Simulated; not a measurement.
# BI3: a short molecular-dynamics run

A trajectory of BI3, an element-swapped structure with 8 atoms that was not relaxed first: 20 steps of 0.5 fs under a Nosé-Hoover thermostat at 1200 K.

All numbers below are computed with an electronic-structure code (DFT PBEsol, plane waves, PAW, scalar-relativistic, no spin polarisation).

The cell holds 8 atoms (B2I6): a = 7.178 Å, b = 7.178 Å, c = 7.691 Å, α = 90.00°, β = 90.00°, γ = 120.00°.

As a file:

```
CELL_PARAMETERS angstrom
7.17818 0.00000 0.00000
-3.58909 6.21649 0.00000
0.00000 0.00000 7.69139
ATOMIC_POSITIONS crystal
I 0.33330 0.00000 0.25000
I 0.33330 0.33330 0.75000
I 0.00000 0.33330 0.25000
I 0.66670 0.00000 0.75000
I 0.66670 0.66670 0.25000
I 0.00000 0.66670 0.75000
B 0.33330 0.66670 0.25000
B 0.66660 0.33330 0.75000
```

The structure above is the start of the run; the results belong to its end.

| quantity | value |
| --- | --- |
| length | 20 steps of 0.5 fs |
| temperature, first and last step | 1200 and 980 K |
| temperature, second half | mean 1025 K, from 980 to 1076 K |
| potential energy, second half | +20 meV/atom from the start |
| largest change of the conserved energy | 0.00 meV/atom |
| mean square displacement, second half | B 0.010, I 0.001 Å² |

In words: Against a set 1200 K the second half averages 1025 K with a spread of 30 K (in equilibrium 8 atoms would scatter by about 370 K, over a far longer run); 20 meV/atom has gone into potential energy, and a thermostat that acts over some 100 fs has not made it up in 10 fs. The conserved energy strays from its start by at most 0.00 meV/atom, under 0.1 % of the mean kinetic energy, so a step of 0.5 fs is short enough over this time. The farthest move is 0.14 Å, against a mean nearest distance of 2.4 Å at the start: no atom has changed site so far. Settings off the usual here: scf.convergence.dr2_threshold. Averages from a run of 10 fs with 8 atoms are rough.

**Question.** Which input and command would start the first run of this session?

One input that does so (others would too):

File input.yaml:

```yaml
crystal:
  lattice:
    - [7.178183, 0.0, 0.0]
    - [-3.589092, 6.216491, 0.0]
    - [0.0, 0.0, 7.691391]
  atoms:
    - { symbol: I, position: [0.3333, 0.0, 0.25] }
    - { symbol: I, position: [0.3333, 0.3333, 0.75] }
    - { symbol: I, position: [0.0, 0.3333, 0.25] }
    - { symbol: I, position: [0.6667, 0.0, 0.75] }
    - { symbol: I, position: [0.6667, 0.6667, 0.25] }
    - { symbol: I, position: [0.0, 0.6667, 0.75] }
    - { symbol: B, position: [0.3333, 0.6667, 0.25] }
    - { symbol: B, position: [0.6666, 0.3333, 0.75] }
kpoints:
  mp_grid: { grid: [3, 3, 2] }
magnetization:
  spin_polarized: false
scf:
  occupations: { method: gaussian, width: 0.1 }
  convergence: { dr2_threshold: 1.0e-11 }
hamiltonian:
  pseudopotentials: { kind: paw }
  xc: pbesol
basis:
  ecutwfc: 420
md:
  timestep: 0.5
  n_steps: 20
  ensemble: nvt_nose_hoover
  temperature: 1200.0
  initial_velocities: maxwell_boltzmann
  seed: 637108
```

Started as:

```console
> dft run input.yaml --threads 2 --pin off --max-ram 2560MiB --backend cpu --events-out ev --progress --plain --runs-dir out
```

Time and hardware: the run behind this (8 atoms in its input) needed 2.8 min (wall time) on 2 threads of Arm Neoverse V1. The host was shared, and the program was a development build.
